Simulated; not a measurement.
All numbers below come from DFT PBE, scalar-relativistic, plane waves, PAW. All cells share a 420 eV cutoff and Γ-centred k meshes spaced at most about 0.3 Å⁻¹ (about 0.25 or finer for metals, 2π included). No spin polarisation.

Each guess is relaxed in cell and atoms at zero pressure, on a coarse mesh first where it starts far from rest and then on a converged one. The steps can't lower the symmetry of the start, but it can rise. Energies are static (0 K, no zero-point motion).

Two unrelaxed guesses for ZnTe2O3:

A.

```cif
data_structure
_symmetry_space_group_name_H-M 'R-3m:H'
_symmetry_Int_Tables_number 166
_cell_length_a 5.3915
_cell_length_b 5.3915
_cell_length_c 13.0346
_cell_angle_alpha 90.000
_cell_angle_beta 90.000
_cell_angle_gamma 120.000
_cell_volume 328.13
loop_
_atom_site_label
_atom_site_type_symbol
_atom_site_symmetry_multiplicity
_atom_site_Wyckoff_symbol
_atom_site_fract_x
_atom_site_fract_y
_atom_site_fract_z
_atom_site_occupancy
Zn1 Zn 3 a 0.00000 0.00000 0.00000 1
Te1 Te 6 c 0.33333 0.66667 0.29238 1
O1 O 9 d 0.83333 0.16667 0.16667 1
```

B.

```cif
data_structure
_symmetry_space_group_name_H-M 'Cmmm'
_symmetry_Int_Tables_number 65
_cell_length_a 5.3415
_cell_length_b 8.9875
_cell_length_c 4.2136
_cell_angle_alpha 90.000
_cell_angle_beta 90.000
_cell_angle_gamma 90.000
_cell_volume 202.28
loop_
_atom_site_label
_atom_site_type_symbol
_atom_site_symmetry_multiplicity
_atom_site_Wyckoff_symbol
_atom_site_fract_x
_atom_site_fract_y
_atom_site_fract_z
_atom_site_occupancy
Zn1 Zn 2 b 0.50000 0.00000 0.00000 1
Te1 Te 4 f 0.25000 0.25000 0.50000 1
O1 O 4 i 0.50000 0.33760 0.00000 1
O2 O 2 d 0.00000 0.00000 0.50000 1
```

**Question.** Which guess leads to the lower structure, and by how much?

**Answer.** A ends lower, by 142 meV/atom. A: R-3m at 18.2 Å³/atom → R-3m at 14.9 Å³/atom; B: Cmmm at 16.9 Å³/atom → Cmmm at 16.8 Å³/atom. Counting O atoms around Te and Zn (those within 1.25 times the shortest such distance or 1.15 times the sum of covalent radii; the shortest distance is added where it is long for a bond), the end of A has Zn 6 from 2.3 Å, Te 3 and the end of B has Zn 2, Te 6 from 2.4 Å. The end of B holds Te–Te chains (shortest 3.00 Å); in the end of A the shortest Te–Te distance is 3.14 Å, near bonding range too. End of A. Conventional cell: a = 5.822 Å, c = 9.147 Å. Zn is surrounded by 6 O at 2.27 Å; Te is surrounded by 3 O at 2.24 Å; O is surrounded by 2 Te at 2.24 Å and 2 Zn at 2.27 Å. End of B. Conventional cell: a = 5.992 Å, b = 7.716 Å, c = 4.371 Å. Zn has 2 O at 1.80 Å; Te has 2 O at 2.44 Å, 4 O at 2.65 Å and 2 Te at 3.00 Å; O on a site of symmetry m2m has 1 Zn at 1.80 Å, 4 Te at 2.65 Å and 4 O at 3.00–3.01 Å; 1 more site not described.

Ends held by symmetry can be saddle points. These runs have no spin–orbit coupling, which can matter for Te.
